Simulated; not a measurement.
input.yaml

```yaml
crystal:
  lattice:
    - [0.0, 2.0229622709, 2.0229622709]
    - [2.0229622709, 0.0, 2.0229622709]
    - [2.0229622709, 2.0229622709, 0.0]
  atoms:
    - { symbol: Au, position: [0.0, 0.0, 0.0] }
hamiltonian:
  xc: lda
  pseudopotentials:
    kind: paw
    paw:
      Au: "pseudopotentials/Au.paw"
basis:
  ecutwfc: 420
  fft_grid_basis: typed
kpoints:
  mp_grid: { grid: [3, 3, 3], shift: [0, 0, 0] }
magnetization:
  spin_polarized: false
scf:
  occupations: { method: fermi_dirac, width: 0.1 }
  lower_state_search: "off"
output:
  stress: true
```

Output

```
Warning: the record states the generating functional pbe (its physics header spells it `PBE`), which answers neither for hamiltonian.xc's functional nor for the lda family's — results may be inconsistent (PPs are generated against a specific XC)
Engine: dft, aarch64-unknown-linux-gnu
Pseudopotentials: kind: paw
Pseudopotential: Au, paw, valence charge 19, recommended cutoff 420 eV (normal) 
Functional definition: SPW92
  exchange = slater_x
  correlation = pw_c
Crystal: 1 atoms, lattice volume = 16.557 Å³
Basis set: ecut = 420 eV, 331 PW (Γ)
Bands: 14, of which v1, the nominal top of the filled ones, is band 10 counted from 1 (9 counted from 0)
Symmetry: 48 space group operations
Space group: Fm-3m (ITA 225), of the structure as read, at distance tolerance 2.5e-5 Å
k-points: 4 of 27
Non-local potential: Au, projectors of the file, l = 0: 3, l = 1: 2, l = 2: 2, l = 3: 1
PAW form: soft (Blöchl's): semilocal exchange-correlation on the pseudo side does not see the compensation charge
PAW frozen core: Au, regenerated for the run's functional, and the local potential with it (the file was generated under x = pbe(κ = 0.804, μ = 0.2195149727645171), c = pbe(β = 0.06672455060314922))
PAW one-centre angular grid: Au, 590 points (default); XC on 64 Gauss nodes
Initial density: superposition of atomic densities (neutral atoms: chi_scale 0, normalization atom), corrected by the library's trained network
Initial wavefunctions: pseudopotential atomic-orbital guess
Functional: x = slater, c = lda
SCF iter   1: F=—  HF=-12865.398879 eV  |F-HF|=—  |Δ(HF+E_count)|=         —  Δρ=1.20e-2  dr2=1.98e-2  ethr=1.77e-3  ⟨swp⟩=4.8  Hψ=277  notcnv=0
SCF iter   2: F=—  HF=-12865.392892 eV  |F-HF|=—  |Δ(HF+E_count)|=   5.99e-3  Δρ=4.05e-3  dr2=1.14e-3  ethr=1.04e-4  ⟨swp⟩=2.2  Hψ=106  notcnv=0
SCF iter   3: F=—  HF=-12865.392458 eV  |F-HF|=—  |Δ(HF+E_count)|=   4.35e-4  Δρ=1.79e-3  dr2=1.61e-4  ethr=5.98e-6  ⟨swp⟩=2.2  Hψ=79  notcnv=0
SCF iter   4: F=—  HF=-12865.392392 eV  |F-HF|=—  |Δ(HF+E_count)|=   6.60e-5  Δρ=2.25e-4  dr2=3.20e-6  ethr=8.46e-7  ⟨swp⟩=2.0  Hψ=63  notcnv=0
SCF iter   5: F=—  HF=-12865.392388 eV  |F-HF|=—  |Δ(HF+E_count)|=   3.69e-6  Δρ=2.36e-5  dr2=2.30e-8  ethr=1.68e-8  ⟨swp⟩=2.0  Hψ=68  notcnv=0
SCF iter   6: F=-12865.392388 eV  HF=-12865.392388 eV  |F-HF|=1.82e-11  |Δ(HF+E_count)|=   2.89e-9  Δρ=1.47e-6  dr2=6.61e-11  ethr=1.21e-10  ⟨swp⟩=1.8  Hψ=176  notcnv=0
SCF 1 converged in 6 iterations: F = -12865.392388 eV  dr2 = 6.61e-11
SCF converged after 6 iterations
Free energy (F): -12865.392388 eV
Harris-Foulkes:  -12865.392388 eV  (|F-HF|=1.82e-11)
Internal energy: -12865.350115 eV  (E = F + TS)
E sigma→0 (E₀):  -12865.371252 eV
Entropy (-TS):   -0.042273 eV (-42.273 meV/atom)
Fermi energy:    18.876378 eV
--- Per-component energies (eV) ---
  E_band       = -202.953868
  E_kinetic    = 604.711287
  E_local      = -1665.423139  (includes V_loc(G=0)·N_el)
  E_nonlocal   = 80.929024
  E_hartree    = 709.390420
  E_xc         = -227.007349
  E_vxc        = -275.402475  (∫ρ·V_xc dr)
  E_paw        = -9423.120421  (= ΣΔE_a)
  E_vpaw       = -366.550796  (= ΣTr[D̂ρ^β])
  E_aug_tail   = 0.001365  (compensation charges beyond the density's cutoff)
  E_ewald      = -2945.354020
  E_core_change = 0.522718  (= ΣΔE_core)
  E_smearing   = -0.042273  (= −TS)
  E_closure    = -0.000000  (closes the sum)
  Σ components = -12865.392388   (vs F -12865.392388, Δ=0.00e0)
--- Stress (GPa, compression-positive) ---
       -5.837891      -0.000000       0.000000
        0.000000      -5.837891      -0.000000
       -0.000000       0.000000      -5.837891
  P = ⅓ Tr σ = -5.8379 GPa (-58.379 kbar)
```

Command:

```sh
dft run input.yaml --threads 2 --pin off --max-ram 5120MiB --backend cpu --events-out ev --progress --plain --runs-dir out
```

On 2 threads of Arm Neoverse V1 (shared host) this took about 0.33 s of wall time and 0.42 s of CPU time, with 0.24 GiB at the peak.
